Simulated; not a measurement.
Theory: DFT PBE, scalar-relativistic, plane waves, PAW. All cells share a 420 eV cutoff and Γ-centred k meshes spaced at most about 0.3 Å⁻¹ (about 0.25 or finer for metals, 2π included). No spin polarisation.

Temperature and zero-point effects are left out.

Question: Order these relaxed structures of ZnCd₃SO by energy, lowest first, with the energy over the lowest of them.
A.

```
Zn Cd S O
1.0
     3.59978    0.00000    0.00000
     0.00000    3.59978    0.00000
     0.00000    0.00000   10.28242
Zn Cd S O
1 3 1 1
Direct
  0.50000 0.50000 0.00000
  0.50000 0.50000 0.25946
  0.50000 0.50000 0.74054
  0.00000 0.00000 0.00000
  0.50000 0.50000 0.50000
  0.00000 0.00000 0.50000
```

B.

```
Zn Cd S O
1.0
     5.36694    0.00000    0.00000
     0.00000    5.36694    0.00000
     0.00000    0.00000    4.79954
Zn Cd S O
1 3 1 1
Direct
  0.00000 0.00000 0.50000
  0.00000 0.50000 0.50000
  0.50000 0.00000 0.50000
  0.00000 0.00000 0.00000
  0.50000 0.50000 0.50000
  0.50000 0.50000 0.00000
```

C.

```
Zn Cd S O
1.0
     6.08448    0.00000    0.00000
     0.00000    6.08448    0.00000
     0.00000    0.00000    4.21885
Zn Cd S O
1 3 1 1
Cartesian
  3.0422 3.0422 0.0000
  3.0422 0.0000 0.0000
  0.0000 3.0422 0.0000
  0.0000 0.0000 0.0000
  3.0422 3.0422 2.1094
  0.0000 0.0000 2.1094
```

Answer: C (0 meV/atom), B (360 meV/atom), A (396 meV/atom). Forms: C P4/mmm; B P4/mmm; A P4/mmm. Counting O or S atoms around Cd and Zn (for each partner element, those within 1.25 times its shortest distance or 1.15 times the sum of covalent radii, where it is the nearest in units of that sum or under 1.3; a plus sign parts groups by distance over the sum of covalent radii; the shortest distance is added where it exceeds 1.18 times the sum of covalent radii; a slash parts the counts of unlike sites): C has Zn 2, Cd 2/4 from 3.7 Å; B has Zn 4 from 3.8 Å, Cd 2/8 from 4.5 Å; A has Zn 2+8 from 5.1 Å, Cd 1/8 from 5.7 Å. All come from invented guesses. Even the lowest of the cells shown lies +0.05 eV/atom against the elements.

Cells relaxed within their symmetry can be saddle points. Some candidate types were left out of the draw beforehand, so a known form may be missing.
